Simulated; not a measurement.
An input:

```yaml
crystal:
  lattice:
    - [5.2241511445, 0.0, 0.0]
    - [0.0, 5.2241511445, 0.0]
    - [0.0, 0.0, 5.2241511445]
  atoms:
    - { symbol: Ag, position: [0.0, 1.0, 0.0] }
    - { symbol: Ag, position: [0.5, 0.5, 0.5] }
    - { symbol: Ag, position: [0.25, 0.0, 0.5] }
    - { symbol: Ag, position: [0.75, 0.0, 0.5] }
    - { symbol: Ag, position: [0.5, 0.25, 0.0] }
    - { symbol: Ag, position: [0.5, 0.75, 1.0] }
    - { symbol: Ag, position: [0.0, 0.5, 0.25] }
    - { symbol: Ag, position: [0.0, 0.5, 0.75] }
hamiltonian:
  xc: r2scan
  pseudopotentials:
    kind: paw
    paw:
      Ag: "pseudopotentials/Ag.paw"
basis:
  ecutwfc: 500
  fft_grid_basis: typed
kpoints:
  mp_grid: { grid: [7, 7, 7], shift: [0, 0, 0] }
magnetization:
  spin_polarized: false
scf:
  occupations: { method: fermi_dirac, width: 0.1 }
```

Terminal output

```
Engine: dft, x86_64-unknown-linux-gnu
Pseudopotentials: kind: paw
Pseudopotential: Ag, paw, valence charge 19, recommended cutoff 500 eV (meta_gga) 
Functional definition: r2SCAN
  parameter k0 = 0.174
  parameter k1 = 0.065
  parameter a1 = 4.9479
  exchange = r2scan_x(k0 = k0, k1 = k1, a1 = a1)
  correlation = r2scan_c
Crystal: 8 atoms, lattice volume = 142.576 Å³
Basis set: ecut = 500 eV, 3695 PW (Γ), exchange–correlation on 160×160×160 points (64 copies of the dense FFT grid, shifted against one another)
Bands: 85, of which v1, the nominal top of the filled ones, is band 76 counted from 1 (75 counted from 0)
Symmetry: 48 space group operations
Space group: Pm-3n (ITA 223), of the structure as read, at distance tolerance 5.2e-5 Å
k-points: 20 of 343
Non-local potential: Ag, projectors of the file, l = 0: 3, l = 1: 2, l = 2: 2, l = 3: 1
PAW form: soft (Blöchl's): semilocal exchange-correlation on the pseudo side does not see the compensation charge
PAW frozen core: Ag, regenerated for the run's functional (the file was generated under x = pbe(κ = 0.804, μ = 0.2195149727645171), c = pbe(β = 0.06672455060314922))
PAW one-centre angular grid: Ag, 590 points (default); XC on 160 Gauss nodes
Initial density: superposition of atomic densities (neutral atoms: chi_scale 0, normalization atom), corrected by the library's trained network
Initial wavefunctions: pseudopotential atomic-orbital guess
Functional: x = r2scan, c = r2scan; τ floored in thin density (d = 2e-4 eV/Å³)
SCF iter   1: F=—  HF=-60830.883026 eV  |F-HF|=—  |Δ(HF+E_count)|=         —  Δρ=1.11e-2  dr2=1.68e-1  dr2_τ=5.28e-3  ethr=1.77e-3  ⟨swp⟩=4.7  Hψ=5046  notcnv=0  defer=12
SCF iter   2: F=—  HF=-60830.847108 eV  |F-HF|=—  |Δ(HF+E_count)|=   3.59e-2  Δρ=5.53e-3  dr2=3.15e-2  dr2_τ=3.87e-3  ethr=1.10e-4  ⟨swp⟩=2.2  Hψ=2908  notcnv=0  defer=15
SCF iter   3: F=—  HF=-60830.847634 eV  |F-HF|=—  |Δ(HF+E_count)|=   5.27e-4  Δρ=1.93e-3  dr2=4.82e-3  dr2_τ=1.57e-4  ethr=2.07e-5  ⟨swp⟩=1.0  Hψ=1667  notcnv=0  defer=15
SCF iter   4: F=—  HF=-60830.847953 eV  |F-HF|=—  |Δ(HF+E_count)|=   3.19e-4  Δρ=4.87e-4  dr2=1.57e-4  dr2_τ=2.31e-5  ethr=3.17e-6  ⟨swp⟩=2.0  Hψ=2494  notcnv=0  defer=15
SCF iter   5: F=—  HF=-60830.848187 eV  |F-HF|=—  |Δ(HF+E_count)|=   2.34e-4  Δρ=9.04e-5  dr2=1.09e-5  dr2_τ=8.63e-7  ethr=1.03e-7  ⟨swp⟩=2.5  Hψ=3025  notcnv=0  defer=15
SCF iter   6: F=—  HF=-60830.848193 eV  |F-HF|=—  |Δ(HF+E_count)|=   6.30e-6  Δρ=3.99e-5  dr2=1.91e-6  dr2_τ=1.28e-7  ethr=7.15e-9  ⟨swp⟩=2.0  Hψ=2595  notcnv=0  defer=15
SCF iter   7: F=—  HF=-60830.848194 eV  |F-HF|=—  |Δ(HF+E_count)|=   5.82e-7  Δρ=1.09e-5  dr2=1.80e-7  dr2_τ=1.05e-8  ethr=1.25e-9  ⟨swp⟩=2.0  Hψ=2548  notcnv=0  defer=15
SCF iter   8: F=-60830.848194 eV  HF=-60830.848194 eV  |F-HF|=2.34e-9  |Δ(HF+E_count)|=   1.74e-7  Δρ=5.03e-6  dr2=3.37e-8  dr2_τ=1.19e-9  ethr=6.58e-11  ⟨swp⟩=3.0  Hψ=4149  notcnv=0
SCF 1 converged in 8 iterations: F = -60830.848194 eV  dr2 = 3.37e-8
SCF converged after 8 iterations
Free energy (F): -60830.848194 eV
Harris-Foulkes:  -60830.848194 eV  (|F-HF|=2.34e-9)
Internal energy: -60830.795564 eV  (E = F + TS)
E sigma→0 (E₀):  -60830.821879 eV
Entropy (-TS):   -0.052631 eV (-6.579 meV/atom)
Fermi energy:    16.483227 eV
--- Per-component energies (eV) ---
  E_band       = -2164.867676
  E_kinetic    = 4224.789736
  E_local      = -18242.982431  (includes V_loc(G=0)·N_el)
  E_nonlocal   = 651.683149
  E_hartree    = 8286.507306
  E_xc         = -1426.319336
  E_vxc        = -2101.433351  (∫ρ·V_xc dr)
  E_paw        = -31380.793956  (= ΣΔE_a)
  E_vpaw       = -3421.363303  (= ΣTr[D̂ρ^β])
  E_aug_tail   = 0.000481  (compensation charges beyond the density's cutoff)
  E_vtau       = 151.398594  (kinetic-family band-sum trace: ∫τ·v_τ [+ j·A + Jᵃ·Aᵃ] dr)
  E_ewald      = -22939.606026
  E_core_change = -4.074486  (= ΣΔE_core)
  E_smearing   = -0.052631  (= −TS)
  E_closure    = -0.000000  (closes the sum)
  Σ components = -60830.848194   (vs F -60830.848194, Δ=0.00e0)
```

The run behind this (8 atoms in its input) took 17 s of wall time on 2 threads (processor not recorded). The program was a development build.
